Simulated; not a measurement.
Structure: ScAlN2 as one 8-atom ordering (Pmc2_1) on the wurtzite lattice, at its r2SCAN minimum. The symmetry is Pmc2_1 (No. 26, orthorhombic); a = 3.323 Å, b = 5.904 Å, c = 4.951 Å in the conventional setting, 12.14 Å³ an atom. Al has 4 N at 1.87–1.95 Å; Sc has 4 N at 2.05–2.16 Å; N has 2 Al at 1.87–1.88 Å and 2 Sc at 2.05 Å; N has 2 Al at 1.95 Å and 2 Sc at 2.14–2.16 Å.

```yaml
crystal:
  lattice:
    - [3.32294, 0.00000, 0.00000]
    - [0.00000, 5.90397, 0.00000]
    - [0.00000, 0.00000, 4.95084]
  atoms:
    - { symbol: Al, position: [0.00000, 0.34028, 0.00713] }
    - { symbol: Sc, position: [0.50000, 0.82454, 0.02577] }
    - { symbol: Sc, position: [0.50000, 0.17546, 0.52577] }
    - { symbol: Al, position: [0.00000, 0.65972, 0.50713] }
    - { symbol: N, position: [0.00000, 0.35933, 0.62716] }
    - { symbol: N, position: [0.50000, 0.81685, 0.58994] }
    - { symbol: N, position: [0.50000, 0.18315, 0.08994] }
    - { symbol: N, position: [0.00000, 0.64067, 0.12716] }
```

The questions ask for values computed with an electronic-structure code on this geometry. (Calculated; spin-unpolarised; the phase may be known or hypothetical.)

Given (8×4×6 mesh): r2SCAN gives a direct gap of 3.42 eV at S.

(1) Estimate the gap with PBE on 8×4×6.

(2) How does the gap change from r2SCAN to HSE06 (4×4×4)?

(3) How does the gap change from r2SCAN to PBE0 (4×4×4)?

(4) Roughly how does the cost of the HSE06 run (4×4×4) compare with r2SCAN's (8×4×6)?

## Answers

(1) The PBE gap is direct at S: 2.97 eV. The gap differs by -0.45 eV from r2SCAN's.

(2) With HSE06 the valence top lies at S and the conduction bottom at Γ, 4.23 eV higher; the smallest vertical gap, at S, is 4.27 eV. The gap differs by +0.81 eV from r2SCAN's.

(3) With PBE0 the valence top lies at S and the conduction bottom at Γ, 4.95 eV higher; the smallest vertical gap, at S, is 5.01 eV. The gap differs by +1.53 eV from r2SCAN's.

(4) About 9 times as much (5 core-minutes against 30 core-seconds, on 4 threads of Intel(R) Xeon(R) Platinum 8488C (Sapphire Rapids) (shared host)).

The meshes of the hybrids are coarse, so their gaps aren't converged to the digits shown.
